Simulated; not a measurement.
An ordered 4-atom cell of AlGaN2 on the zincblende lattice (P-4m2) at its r2SCAN geometry, run in a plane-wave code at 2 levels of theory. These are computed values for a spin-unpolarised cell that may be hypothetical; none is a measurement.

The r2SCAN input:
```yaml
crystal:
  lattice:
    - [3.1384692125, 0.0, 0.0]
    - [0.0, 3.1384692125, 0.0]
    - [0.0, 0.0, 4.4227207183]
  atoms:
    - { symbol: Al, position: [0.0, 0.0, 0.0] }
    - { symbol: "N", position: [0.0, 0.5, 0.2390927583] }
    - { symbol: Ga, position: [0.5, 0.5, 0.5] }
    - { symbol: "N", position: [0.5, 0.0, 0.7609072417] }
kpoints:
  mp_grid: { grid: [8, 8, 6] }
  band_path:
    path:
      - [0.0, 0.0, 0.0]
      - [0.0, 0.5, 0.0]
      - [0.5, 0.5, 0.0]
      - [0.0, 0.0, 0.5]
      - [0.0, 0.5, 0.5]
      - [0.5, 0.5, 0.5]
    npoints: 1
hamiltonian:
  xc: r2scan
scf:
  occupations: { method: fixed }
  n_extra_bands: 5
output:
  forces: true
  stress: true
  eigenvalues: true
```

Main results, then, where recorded, the levels near the gap in eV from the Fermi energy (columns number the bands from 0), one row a point of the path (Γ, X, M, Z, R, A):
```
Crystal: 4 atoms, lattice volume = 43.564 Å³
Symmetry: 8 space group operations
Space group: P-4m2 (ITA 115)
```
```
Basis set: ecut = 500 eV, 1093 PW (Γ)
Bands: 18, of which v1, the nominal top of the filled ones, is band 13 counted from 1 (12 counted from 0)
k-points: 60 of 384 (time reversal used)
Free energy (F): -5104.807967 eV
Fermi energy:    8.171328 eV
--- Forces (eV/Å), atoms counted from 1 ---
  atom   1  Al      0.00000      0.00000      0.00000
  atom   2  N       0.00000      0.00000    -0.00044
  atom   3  Ga      0.00000      0.00000      0.00000
  atom   4  N       0.00000      0.00000      0.00044
--- Stress (GPa, compression-positive) ---
       -0.002267       0.000000       0.000000
        0.000000      -0.002267       0.000000
        0.000000       0.000000      -0.007289
  P = ⅓ Tr σ = -0.0039 GPa (-0.039 kbar)
```
```tsv
band_9	band_10	band_11	band_12	band_13	band_14	band_15
-2.394	-0.214	0.000	0.000	3.369	4.089	8.390
-2.979	-2.903	-1.042	-0.673	7.805	7.840	8.743
-2.349	-2.319	-2.319	-2.316	3.846	3.846	7.041
-1.622	-1.622	-0.995	-0.995	5.829	5.991	8.730
-1.021	-0.907	-0.617	-0.553	5.840	7.306	10.024
-4.024	-3.347	-3.240	-3.240	6.785	6.785	9.660
```

r2SCAN gives a direct gap of 3.37 eV at Γ.

PBE0. Against the first input these blocks differ (the band path and keys that only write files left aside):
```yaml
kpoints:
  mp_grid: { grid: [6, 6, 4] }
hamiltonian:
  xc: pbe0
```

```
Basis set: ecut = 420 eV, 855 PW (Γ)
Bands: 18, of which v1, the nominal top of the filled ones, is band 13 counted from 1 (12 counted from 0)
k-points: 30 of 144 (time reversal used)
hybrid outer 1: dexx = +1.508e-2 eV, tail = 4.26e-5 eV
hybrid outer 2: dexx = +7.228e-7 eV, tail = 2.66e-8 eV, Δε = 3.44e-3 eV, ΔF = 7.47e-4 eV/Å
Free energy (F): -5093.386911 eV
Fermi energy:    7.184484 eV
--- Forces (eV/Å), atoms counted from 1 ---
  atom   1  Al      0.00000      0.00000      0.00000
  atom   2  N       0.00000      0.00000      0.03208
  atom   3  Ga      0.00000      0.00000      0.00000
  atom   4  N       0.00000      0.00000    -0.03208
--- Stress (GPa, compression-positive) ---
       -0.432441       0.000000       0.000000
        0.000000      -0.432441       0.000000
        0.000000       0.000000      -0.483578
  P = ⅓ Tr σ = -0.4495 GPa (-4.495 kbar)
```
```tsv
band_9	band_10	band_11	band_12	band_13	band_14	band_15
-2.542	-0.210	0.000	0.000	4.873	5.462	9.854
-3.180	-3.111	-1.142	-0.690	9.394	9.609	10.289
-2.533	-2.452	-2.452	-2.406	5.216	5.216	8.663
-1.735	-1.735	-1.062	-1.062	7.323	7.565	10.426
-1.119	-0.974	-0.648	-0.566	7.479	8.779	11.679
-4.255	-3.640	-3.437	-3.437	8.290	8.290	11.607
```

With PBE0 the gap is 4.87 eV and direct, at Γ. The mean stress, -0.4 GPa, is small, and the program warns that its thresholds are loose for a hybrid's stress.

The hybrids run on coarser meshes, which limits their stresses and small splittings of levels.

Totals of different functionals can't be compared.

The meshes of the hybrids are coarse, so their gaps aren't converged to the digits shown.

Wall time of the runs with 4 atoms in the input: PBE band structure, 3.6 s; r2SCAN single point, 6.2 s; PBE relaxation, 16 s; r2SCAN relaxation, 19 s; PBE0 single point, 42 s. They ran on 2 threads of Arm Neoverse V2. Launch command: `dft run input.yaml --threads 2 --pin off --max-ram 2211MiB --backend cpu --events-out ev --progress --plain --runs-dir out`. The times give a sense of scale, and aren't a controlled comparison. The hosts were shared, so the times are rough. The program was a development build.
